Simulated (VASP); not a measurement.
# Ag: nudged elastic band

Ag, slab, 28 atoms in the cell. PBE, nudged elastic band; PAW potentials Ag (PBE set).

Path: a Ag adatom on Ag(100) takes the place of a surface atom, which moves up to the diagonal hollow site; Moving images: 1.

## Input

INCAR.step1:
```
SYSTEM = Ag
  PREC = Normal
  ENCUT = 250
  EDIFF = 1E-6
  ISMEAR = 1
  SIGMA = 0.1
  LREAL = .FALSE.
  LASPH = .TRUE.
  NELM = 100
  ALGO = Normal
  LWAVE = .FALSE.
  LCHARG = .FALSE.
  IBRION = 2
  NSW = 100
  ISIF = 2
  EDIFFG = -0.02
  POTIM = 0.5
```

INCAR.step3, as INCAR.step1 but for:
```
- IBRION = 2
- ISIF = 2
- EDIFFG = -0.02
- POTIM = 0.5
+ IBRION = 1
+ POTIM = 0.3
+ EDIFFG = -0.05
+ SPRING = -5
+ IMAGES = 1
```

KPOINTS:
```
k-points
0
Gamma
  2 2 1
```

00/POSCAR:
```
Ag
1.0
    8.6666542636      0.0000000000      0.0000000000
    0.0000000000      8.6666542636      0.0000000000
    0.0000000000      0.0000000000     19.2555000000
Ag
28
Selective dynamics
Direct
    0.0000000000      0.0000000000      0.3115992833  F F F
    0.3333333333      0.0000000000      0.3115992833  F F F
    0.6666666667      0.0000000000      0.3115992833  F F F
    0.0000000000      0.3333333333      0.3115992833  F F F
    0.3333333333      0.3333333333      0.3115992833  F F F
    0.6666666667      0.3333333333      0.3115992833  F F F
    0.0000000000      0.6666666667      0.3115992833  F F F
    0.3333333333      0.6666666667      0.3115992833  F F F
    0.6666666667      0.6666666667      0.3115992833  F F F
    0.1666666667      0.1666666667      0.4196463995  T T T
    0.4997270779      0.1666666667      0.4209976013  T T T
    0.8336062554      0.1666666667      0.4209976013  T T T
    0.1666666667      0.4997270779      0.4209976013  T T T
    0.4995460913      0.4995460913      0.4210591653  T T T
    0.8337872420      0.4995460913      0.4210591653  T T T
    0.1666666667      0.8336062554      0.4209976013  T T T
    0.4995460913      0.8337872420      0.4210591653  T T T
    0.8337872420      0.8337872420      0.4210591653  T T T
    0.9974600110      0.9974600110      0.5311471598  T T T
    0.3358733223      0.9974600110      0.5311471598  T T T
    0.6666666667      0.9993536434      0.5305724304  T T T
    0.9974600110      0.3358733223      0.5311471598  T T T
    0.3358733223      0.3358733223      0.5311471598  T T T
    0.6666666667      0.3339796899      0.5305724304  T T T
    0.9993536434      0.6666666667      0.5305724304  T T T
    0.3339796899      0.6666666667      0.5305724304  T T T
    0.6666666667      0.6666666667      0.5308556313  T T T
    0.1666666667      0.1666666667      0.6282904034  T T T
```

01/POSCAR:
```
Ag
1.0
    8.6666542636      0.0000000000      0.0000000000
    0.0000000000      8.6666542636      0.0000000000
    0.0000000000      0.0000000000     19.2555000000
Ag
28
Selective dynamics
Direct
    0.0000000000      0.0000000000      0.3115992833  F F F
    0.3333333333      0.0000000000      0.3115992833  F F F
    0.6666666667      0.0000000000      0.3115992833  F F F
    0.0000000000      0.3333333333      0.3115992833  F F F
    0.3333333333      0.3333333333      0.3115992833  F F F
    0.6666666667      0.3333333333      0.3115992833  F F F
    0.0000000000      0.6666666667      0.3115992833  F F F
    0.3333333333      0.6666666667      0.3115992833  F F F
    0.6666666667      0.6666666667      0.3115992833  F F F
    0.1666874187      0.1666874187      0.4197079203  T T T
    0.4998316677      0.1668350467      0.4208987113  T T T
    0.8331442685      0.1662584989      0.4203634706  T T T
    0.1668350467      0.4998316677      0.4208987113  T T T
    0.4999796290      0.4999796290      0.4197079045  T T T
    0.8335224565      0.5004097028      0.4203634636  T T T
    0.1662584989      0.8331442685      0.4203634706  T T T
    0.5004097028      0.8335224565      0.4203634636  T T T
    0.8333413524      0.8333413524      0.4207126782  T T T
    0.9964462658      0.9964462658      0.5303129755  T T T
    0.3377520735      0.9904878025      0.5286825216  T T T
    0.6676696780      0.9989970775      0.5304393970  T T T
    0.9904878025      0.3377520735      0.5286825216  T T T
    0.4321566924      0.4321566924      0.5879098099  T T T
    0.6761788549      0.3289147598      0.5286825391  T T T
    0.9989970775      0.6676696780      0.5304393970  T T T
    0.3289147598      0.6761788549      0.5286825391  T T T
    0.6702211111      0.6702211111      0.5303124980  T T T
    0.2345100958      0.2345100958      0.5879098606  T T T
```

02/POSCAR:
```
Ag
1.0
    8.6666542636      0.0000000000      0.0000000000
    0.0000000000      8.6666542636      0.0000000000
    0.0000000000      0.0000000000     19.2555000000
Ag
28
Selective dynamics
Direct
    0.0000000000      0.0000000000      0.3115992833  F F F
    0.3333333333      0.0000000000      0.3115992833  F F F
    0.6666666667      0.0000000000      0.3115992833  F F F
    0.0000000000      0.3333333333      0.3115992833  F F F
    0.3333333333      0.3333333333      0.3115992833  F F F
    0.6666666667      0.3333333333      0.3115992833  F F F
    0.0000000000      0.6666666667      0.3115992833  F F F
    0.3333333333      0.6666666667      0.3115992833  F F F
    0.6666666667      0.6666666667      0.3115992833  F F F
    0.1671205717      0.1671205717      0.4210591714  T T T
    0.5000000000      0.1669395925      0.4209976026  T T T
    0.8328794283      0.1671205717      0.4210591714  T T T
    0.1669395925      0.5000000000      0.4209976026  T T T
    0.5000000000      0.5000000000      0.4196463865  T T T
    0.8330604075      0.5000000000      0.4209976026  T T T
    0.1671205717      0.8328794283      0.4210591714  T T T
    0.5000000000      0.8330604075      0.4209976026  T T T
    0.8328794283      0.8328794283      0.4210591714  T T T
    1.0000000000      1.0000000000      0.5308556293  T T T
    0.3326869755      1.0000000000      0.5305724324  T T T
    0.6673130245      1.0000000000      0.5305724324  T T T
    1.0000000000      0.3326869755      0.5305724324  T T T
    0.5000000000      0.5000000000      0.6282904185  T T T
    0.6692066416      0.3307933584      0.5311471647  T T T
    1.0000000000      0.6673130245      0.5305724324  T T T
    0.3307933584      0.6692066416      0.5311471647  T T T
    0.6692066416      0.6692066416      0.5311471647  T T T
    0.3307933584      0.3307933584      0.5311471647  T T T
```

POSCAR.step1:
```
Ag
1.0
    8.6666542636      0.0000000000      0.0000000000
    0.0000000000      8.6666542636      0.0000000000
    0.0000000000      0.0000000000     19.2555000000
Ag
28
Selective dynamics
Direct
    0.0000000000      0.0000000000      0.3115992833  F F F
    0.3333333333      0.0000000000      0.3115992833  F F F
    0.6666666667      0.0000000000      0.3115992833  F F F
    0.0000000000      0.3333333333      0.3115992833  F F F
    0.3333333333      0.3333333333      0.3115992833  F F F
    0.6666666667      0.3333333333      0.3115992833  F F F
    0.0000000000      0.6666666667      0.3115992833  F F F
    0.3333333333      0.6666666667      0.3115992833  F F F
    0.6666666667      0.6666666667      0.3115992833  F F F
    0.1666666667      0.1666666667      0.4176858560  T T T
    0.5000000000      0.1666666667      0.4176858560  T T T
    0.8333333333      0.1666666667      0.4176858560  T T T
    0.1666666667      0.5000000000      0.4176858560  T T T
    0.5000000000      0.5000000000      0.4176858560  T T T
    0.8333333333      0.5000000000      0.4176858560  T T T
    0.1666666667      0.8333333333      0.4176858560  T T T
    0.5000000000      0.8333333333      0.4176858560  T T T
    0.8333333333      0.8333333333      0.4176858560  T T T
    0.0000000000      0.0000000000      0.5237724287  T T T
    0.3333333333      0.0000000000      0.5237724287  T T T
    0.6666666667      0.0000000000      0.5237724287  T T T
    0.0000000000      0.3333333333      0.5237724287  T T T
    0.3333333333      0.3333333333      0.5237724287  T T T
    0.6666666667      0.3333333333      0.5237724287  T T T
    0.0000000000      0.6666666667      0.5237724287  T T T
    0.3333333333      0.6666666667      0.5237724287  T T T
    0.6666666667      0.6666666667      0.5237724287  T T T
    0.1666666667      0.1666666667      0.6263866828  T T T
```

POSCAR.step2:
```
Ag
1.0
    8.6666542636      0.0000000000      0.0000000000
    0.0000000000      8.6666542636      0.0000000000
    0.0000000000      0.0000000000     19.2555000000
Ag
28
Selective dynamics
Direct
    0.0000000000      0.0000000000      0.3115992833  F F F
    0.3333333333      0.0000000000      0.3115992833  F F F
    0.6666666667      0.0000000000      0.3115992833  F F F
    0.0000000000      0.3333333333      0.3115992833  F F F
    0.3333333333      0.3333333333      0.3115992833  F F F
    0.6666666667      0.3333333333      0.3115992833  F F F
    0.0000000000      0.6666666667      0.3115992833  F F F
    0.3333333333      0.6666666667      0.3115992833  F F F
    0.6666666667      0.6666666667      0.3115992833  F F F
    0.1666666667      0.1666666667      0.4176858560  T T T
    0.5000000000      0.1666666667      0.4176858560  T T T
    0.8333333333      0.1666666667      0.4176858560  T T T
    0.1666666667      0.5000000000      0.4176858560  T T T
    0.5000000000      0.5000000000      0.4176858560  T T T
    0.8333333333      0.5000000000      0.4176858560  T T T
    0.1666666667      0.8333333333      0.4176858560  T T T
    0.5000000000      0.8333333333      0.4176858560  T T T
    0.8333333333      0.8333333333      0.4176858560  T T T
    0.0000000000      0.0000000000      0.5237724287  T T T
    0.3333333333      0.0000000000      0.5237724287  T T T
    0.6666666667      0.0000000000      0.5237724287  T T T
    0.0000000000      0.3333333333      0.5237724287  T T T
    0.5000000000      0.5000000000      0.6263866828  T T T
    0.6666666667      0.3333333333      0.5237724287  T T T
    0.0000000000      0.6666666667      0.5237724287  T T T
    0.3333333333      0.6666666667      0.5237724287  T T T
    0.6666666667      0.6666666667      0.5237724287  T T T
    0.3333333333      0.3333333333      0.5237724287  T T T
```

Commands (each step's output is kept before the next begins):
```
cat potpaw_PBE.64/Ag/POTCAR > POTCAR
cp INCAR.step1 INCAR
cp POSCAR.step1 POSCAR
mpirun -np 8 vasp_std > vasp.out
cp POSCAR.step2 POSCAR
mpirun -np 8 vasp_std > vasp.out
# 00 and 02 hold the relaxed ends; the images between are interpolated (pair-distance (IDPP))
cp INCAR.step3 INCAR
mpirun -np 8 vasp_std > vasp.out
```

## Result

- Barrier (eV): 0.769
- Barrier of the reverse step (eV): 0.769
- Energy of the second end over the first (eV): 0.000
- Top of the path (share of its length): 0.50
- Length of the path (Å): 4.44
- Steps of the band: 18
- Ionic steps, all stages: 56
- Electronic steps, all stages: 501

Energy along the relaxed band:

| Image | Distance along the path (Å) | Energy above the first end (eV) | Slope along the path (eV/Å) | Largest force across the path (eV/Å) |
|---|---|---|---|---|
| 0 | 0.000 | 0.000 | relaxed end |  |
| 1 | 2.218 | 0.769 | -0.000 | 0.047 |
| 2 | 4.437 | -0.000 | relaxed end |  |

The slab is face-centred cubic Ag(100), in-plane cell 8.67 × 8.67 Å, with 2 × 2 k points.

The two ends have the same energy within 0.01 eV.

Limits: the slab is thin and the surface cell small, so the value carries both errors; a single image in the middle can't show two humps with a dip between them, and says nothing of the springs.

VASP 6.6.1 took 2545 s on 8 cores (Intel Xeon Platinum 8259CL @ 2.50GHz (Skylake/Cascade Lake)), a shared host.
